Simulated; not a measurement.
MoSSe (Janus 2H monolayer) was relaxed with 5 functionals, cell and atoms free, the symmetry of the start kept (meshes: PBE 12×12×1, r2SCAN 12×12×1, PBEsol 12×12×1, LDA 12×12×1, HSE06 6×6×1). Spin-unpolarised throughout. Whether this structure exists isn't addressed.

The PBEsol result:
```
Mo S Se
1.0
     3.20315    0.00000    0.00000
    -1.60157    2.77401    0.00000
     0.00000    0.00000   30.77512
Mo S Se
1 1 1
Direct
  0.33333 0.66667 0.29432
  0.66667 0.33333 0.34385
  0.66667 0.33333 0.23916
```
The sheet repeats along a and b alone.

The sheet's in-plane cell has a = 3.203 Å, b = 3.203 Å (γ = 120.0°), and its outermost atoms lie 3.22 Å apart along the normal. Mo is surrounded by 3 S at 2.40 Å and 3 Se at 2.51 Å; S is surrounded by 3 Mo at 2.40 Å; Se is surrounded by 3 Mo at 2.51 Å.

Question: How does the cell change with PBE?

Answer: a = 3.251 Å; the area differs by +3.0 % from PBEsol's. Mo has 3 S at 2.42 Å and 3 Se at 2.54 Å; S has 3 Mo at 2.42 Å; Se has 3 Mo at 2.54 Å.

Question: How does the cell change with HSE06?

Answer: a = 3.215 Å; the area differs by +0.7 % from PBEsol's. Mo has 3 S at 2.40 Å and 3 Se at 2.51 Å; S has 3 Mo at 2.40 Å; Se has 3 Mo at 2.51 Å.

Question: Held at the r2SCAN cell, what mean stress do LDA and PBE find, and does its sign point to their own minimum?

Answer: Yes. LDA -4.06 N/m, and its relaxed area is -4.2 % from r2SCAN's; PBE +0.50 N/m, and its relaxed area is +0.1 % from r2SCAN's. Compression counts positive, so a positive stress asks for a larger cell.

Time and hardware: 7 timed runs behind this (inputs of 3 atoms) took 7.8 s to 2.8 min of wall time each (median 19 s), on 2 threads of AMD EPYC 7R13 (Zen 3), plus one NVIDIA H100 GPU for 5 of the runs. Of these: LDA single point, 7.8 s on 2 threads; HSE06 relaxation, 2.8 min on one NVIDIA H100 GPU, with 2 threads. The times give a sense of scale, and aren't a controlled comparison. The hosts were shared, and the program was a development build.
